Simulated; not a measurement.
**Property card of a BP2 sheet**

The structure comes from a generated guess, relaxed at this level; another structure or a mixture of phases may lie lower.

These are results of an electronic-structure code, DFT PBE, scalar-relativistic, plane waves, PAW, not measurements. Settings: cutoff 420 eV, Γ-centred mesh 18×18×1 on the computed 3-atom cell, Gaussian smearing of 0.10 eV; no spin polarisation.

This is a two-dimensional sheet: the third axis spans vacuum and isn't periodic.

```cif
data_structure
_symmetry_space_group_name_H-M 'P 1'
_symmetry_Int_Tables_number 1
_cell_length_a 2.9756
_cell_length_b 2.9756
_cell_length_c 29.0535
_cell_angle_alpha 90.000
_cell_angle_beta 90.000
_cell_angle_gamma 120.000
_cell_volume 222.79
loop_
_atom_site_label
_atom_site_type_symbol
_atom_site_fract_x
_atom_site_fract_y
_atom_site_fract_z
_atom_site_occupancy
B1 B 0.00000 0.00000 0.27572 1
P1 P 0.66667 0.33333 0.31628 1
P2 P 0.33333 0.66667 0.23516 1
```

Formation energies are uncorrected and refer to the elements' standard structures at the same level. The references include black phosphorus.

```yaml
Layer_group: p-3m1 (No. 72)
In-plane_cell: a = 2.976 Å, b = 2.976 Å, γ = 120.0°
Area_per_atom: 2.56 Å²
Thickness_between_the_outermost_nuclei: 2.36 Å
Formation_energy: +0.66 eV/atom
Band_gap_over_mesh_and_path: none (metal or semimetal)
Density_of_states_at_the_Fermi_level: 2.8 states/eV per cell
Löwdin_character_within_0.5_eV_of_the_Fermi_level: P 3p 84 %, B 2p 8 %
Bader_charges_e: B1 -0.05, P2 0.02, P3 0.02
```

Levels along Γ–M–K–Γ, in eV from the Fermi level, sorted by energy at each point. Points in fractions of the primitive reciprocal vectors: Γ (0.000 0.000 0.000), M (0.500 0.000 0.000), K (0.333 0.333 0.000).
```
point  k (1/Å, with 2π)  band 3  band 4  band 5  band 6  band 7  band 8  band 9
    Γ             0.000   -5.74   -1.35    0.18    0.18    2.42    2.42    4.19
    -             0.174   -5.65   -1.29   -0.59   -0.22    2.03    2.69    4.30
    -             0.348   -5.38   -2.27   -1.09   -0.97    1.03    2.93    4.55
    -             0.522   -4.96   -4.15   -1.72   -1.06   -0.06    2.76    3.64
    -             0.697   -5.96   -4.43   -2.34   -2.17   -0.07    2.42    2.80
    -             0.871   -7.47   -4.41   -3.04   -2.80    0.20    2.10    2.12
    -             1.045   -7.86   -5.62   -3.08   -2.59    0.12    1.69    1.88
    M             1.219   -7.12   -6.74   -3.17   -2.23   -0.10    1.57    1.81
    -             1.320   -7.12   -6.70   -3.44   -2.23   -0.06    1.42    1.87
    -             1.420   -7.13   -6.60   -4.07   -2.24    0.01    0.65    2.59
    -             1.521   -7.22   -6.44   -4.72   -2.36   -0.09    0.09    3.39
    -             1.621   -7.51   -6.21   -5.17   -2.73   -0.53    0.15    3.82
    -             1.722   -8.04   -5.92   -5.27   -3.40   -0.60    0.17    3.69
    -             1.822   -8.63   -5.58   -5.13   -4.18   -0.44    0.08    3.44
    K             1.923   -8.90   -5.29   -4.85   -4.85   -0.17   -0.17    3.33
    -             2.124   -8.27   -6.33   -4.12   -4.10   -0.94    0.52    3.70
    -             2.325   -7.12   -6.51   -3.61   -2.95   -1.35    1.03    4.38
    -             2.526   -5.72   -5.42   -4.01   -1.76   -0.56    0.96    4.60
    -             2.727   -4.73   -4.08   -3.80   -0.99    0.80    0.93    5.05
    -             2.928   -5.26   -2.39   -2.02   -1.02    1.48    2.11    4.77
    -             3.130   -5.62   -1.26   -0.73   -0.45    2.04    2.63    4.33
    Γ             3.331   -5.74   -1.35    0.18    0.18    2.42    2.42    4.19
```

The last run used an 18×18×1 mesh for its 3-atom cell and Gaussian smearing of 0.10 eV. An odd number of electrons in the primitive cell allows no gap without spin; a larger cell or a magnetic state could open one. The cell is a metal run without spin; a magnetic state may lie lower. The reference form of P is held partly by dispersion forces, which this level lacks.

One of the runs behind this, the PBE single point (3 atoms in its input), took 40 s (wall time) on one thread of Arm Neoverse V2, with a peak memory of 0.44 GiB. The command was `dft run input.yaml --threads 1 --pin off --max-ram 2048MiB --backend cpu --events-out ev --progress --plain --runs-dir out`. The host was shared, and the program was a development build.
